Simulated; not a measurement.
**What DFT gives for GaHCl₂**

```
Ga Cl H
1.0
     6.16697   -0.00235   -0.00190
     3.08575   -5.91989   -0.00113
     0.60693   -0.00052   -9.81183
Ga Cl H
4 8 4
Direct
  0.32620 0.74419 0.42053
  0.92623 0.73254 0.07824
  0.67088 0.26469 0.57824
  0.07432 0.25863 0.91945
  0.96471 0.78233 0.41827
  0.26103 0.77181 0.08225
  0.03334 0.23299 0.57926
  0.74736 0.22028 0.92287
  0.44550 0.63655 0.64348
  0.91294 0.63747 0.85650
  0.56736 0.36185 0.35741
  0.08145 0.36084 0.14029
  0.42071 0.87437 0.36959
  0.69886 0.88061 0.13106
  0.58129 0.11497 0.63287
  0.29663 0.12037 0.86592
```

The numbers come from plane-wave PAW DFT: r2SCAN, no spin polarisation, 500 eV, 4×3×2 (shifted by 0, 0, 0.5 steps) k points, methfessel-paxton occupations (width 0.0295 eV). Nothing was relaxed.

(1) Which atom feels the largest force, and which way?

(2) Metal or insulator? Give the gap.

(3) Is the cell too large or too small?

(4) What is the character of the valence top and the conduction bottom?

Origin: a known structure type with other elements, at an estimated volume, so it need not be a known compound. Caveats: an odd or shifted mesh can miss the band edges, so this level's true gap may be smaller; atoms or cell far from equilibrium.

## Answers

(1) The largest is on H13: 4.85 eV/Å, components (3.48, -2.81, 1.87). It makes 179° with the line to a nearest neighbour, Ga1 at 1.32 Å, pointing away from it.

(2) The gap on the k mesh is 5.65 eV; the mesh may miss the band edges, so the true gap of this level can be smaller.

(3) The pressure is 4.0 GPa (compression positive), so with the atoms held at these fractions the cell would first expand; the forces are large, so a full relaxation may end otherwise. The principal stresses 1.1, 4.1, 6.8 GPa differ, so its shape would change too.

(4) Within 0.7 eV of the edges, the states project mainly on Cl p (92 %) below the gap and on Ga s (31 %), Ga p (28 %) and Cl p (20 %) above it.

The run behind this (16 atoms in its input) took 91 s of wall time on one thread (processor not recorded). The program was a development build.
